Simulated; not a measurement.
Free-standing sheet of ZnS (a trial structure of the antiPbO type), cell area 15.567 Å²:

```
Zn S
1.0
     3.94552    0.00000    0.00000
     0.00000    3.94552    0.00000
     0.00000    0.00000   30.00000
Zn S
2 2
Direct
  0.00000 0.00000 0.50000
  0.50000 0.50000 0.50000
  0.00000 0.50000 0.54534
  0.50000 0.00000 0.45466
```

The calculation used DFT PBE+D3(BJ), scalar-relativistic, plane waves, PAW. Cutoff 420 eV; k points 6×6×1 on the computed 4-atom cell (Γ-centred); Gaussian smearing, width 0.02 eV; no spin polarisation. No periodic images along c.

In an external field along +c, atoms held, its energy changes by -7.260 meV a cell at +0.2 V/Å and by -7.260 meV at −0.2 V/Å.

Q: What dipole and polarisability along c does the sheet have?

A: ΔE = −pF − αF²/2. The odd part gives p = −[ΔE(+F) − ΔE(−F)]/(2F) = 0.0000 e·Å a cell (none within the accuracy). The even part gives α = −[ΔE(+F) + ΔE(−F)]/F² = 0.3630 e·Å²/V.

Q: What thickness does that polarisability stand for?

A: α/(ε0·A) = 0.3630 × 180.95/15.567 = 4.22 Å. For a slab of thickness t and dielectric constant ε this equals t(1 − 1/ε), so it is the thickness over which the sheet would screen the field wholly.

Q: Predict the energy change at +0.35 V/Å.

A: −p·0.35 − α·0.35²/2 = -22.23 meV; the calculation gives -22.24 meV, so the response is still linear.

Cost: 4 runs of about 3.1 core-minutes in all, on Arm Neoverse V2, Arm Neoverse V1 (shared hosts).

The missing dipole is a consequence of symmetry, not of weakly polar bonds. Each Zn–S bond carries charge towards sulfur, but the sulfur layers above and below the zinc plane are related by inversion, so their contributions along c cancel. The same symmetry removes the first nonlinear term of the induced dipole, which helps explain why the quadratic energy still holds at +0.35 V/Å; the remaining difference is too small to yield a hyperpolarisability.

The response itself is a distortion of the electron cloud, probably carried mainly by the filled, diffuse S 3p shell, with the compact Zn 3d shell contributing less. The screening length of 4.22 Å exceeds the spacing of the outer sulfur planes, as expected when the density spills beyond the nuclei. It is therefore an electronic measure, not a geometric thickness, and it fixes no unique dielectric constant. In a static field, zinc and sulfur would also shift in opposite directions, adding a lattice contribution, so the full static polarisability should be larger than 0.3630 e·Å²/V.
